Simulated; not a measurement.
²⁰⁹Bi nuclear quadrupole resonance in Bi4Se3

Cell: a COD entry, its atoms then relaxed with PBE in this cell.

```cif
data_Bi4Se3
_symmetry_space_group_name_H-M 'R-3m:H'
_symmetry_Int_Tables_number 166
_cell_length_a 4.2700
_cell_length_b 4.2700
_cell_length_c 40.0000
_cell_angle_alpha 90.000
_cell_angle_beta 90.000
_cell_angle_gamma 120.000
loop_
_atom_site_label
_atom_site_type_symbol
_atom_site_symmetry_multiplicity
_atom_site_Wyckoff_symbol
_atom_site_fract_x
_atom_site_fract_y
_atom_site_fract_z
Bi1 Bi 6 c 0.0000 0.0000 0.1446
Bi3 Bi 6 c 0.0000 0.0000 0.2873
Se5 Se 6 c 0.0000 0.0000 0.4177
Se7 Se 3 a 0.0000 0.0000 0.0000
```

One atom of each set is listed; the run and its k-mesh use a cell of 7 atoms with edges of 13.56, 13.56, 13.56 Å.

The numbers come from a DFT calculation (r2SCAN, plane waves and PAW, scalar-relativistic, 500 eV cutoff, Γ-centred 13×13×13 k-points, Fermi–Dirac smearing 0.05 eV).

²⁰⁹Bi: I = 9/2, Q = -516.0 mb (year-2017 value). Static lattice, zero field.

Task: At which frequencies do the ²⁰⁹Bi NQR lines lie?

Result: For I = 9/2 and η = 0 the lines are |C_Q|/24 times 1, 2, 3 and 4; η shifts the lowest up most.

```
site  atoms  V_zz (10²¹ V/m²)  C_Q (MHz)     η  line frequencies (MHz)
 Bi1      2              6.89      -85.9  0.00  3.58, 7.16, 10.7, 14.3
 Bi3      2             -4.40       54.9  0.00  2.29, 4.58, 6.86, 9.15
```

An axis of threefold or higher order runs through Bi1 and Bi3, so V_zz lies along it and η is zero.

The largest force is 0.3 eV/Å, so the atoms aren't at the calculated equilibrium and relaxing them would move these values. With no gap above 0.1 eV, as in a metal, the gradients can converge slowly in k. Spin–orbit coupling is left out, which by the program's warning shifts gradients at and beside heavy atoms such as Bi by some per cent, and by up to a factor of two. Newer work puts Q(²⁰⁹Bi) near −420 mb, which would lower these couplings by about a fifth.

Hardware: 1 thread of Intel Xeon 6975P-C (Granite Rapids) (x86_64; 16 cores open to the job, memory cap 3.0 GiB, no GPU), a shared host with a load of 0.1 a core. Wall time 3.3 min, CPU time 3.3 min, peak memory 2.7 GiB.
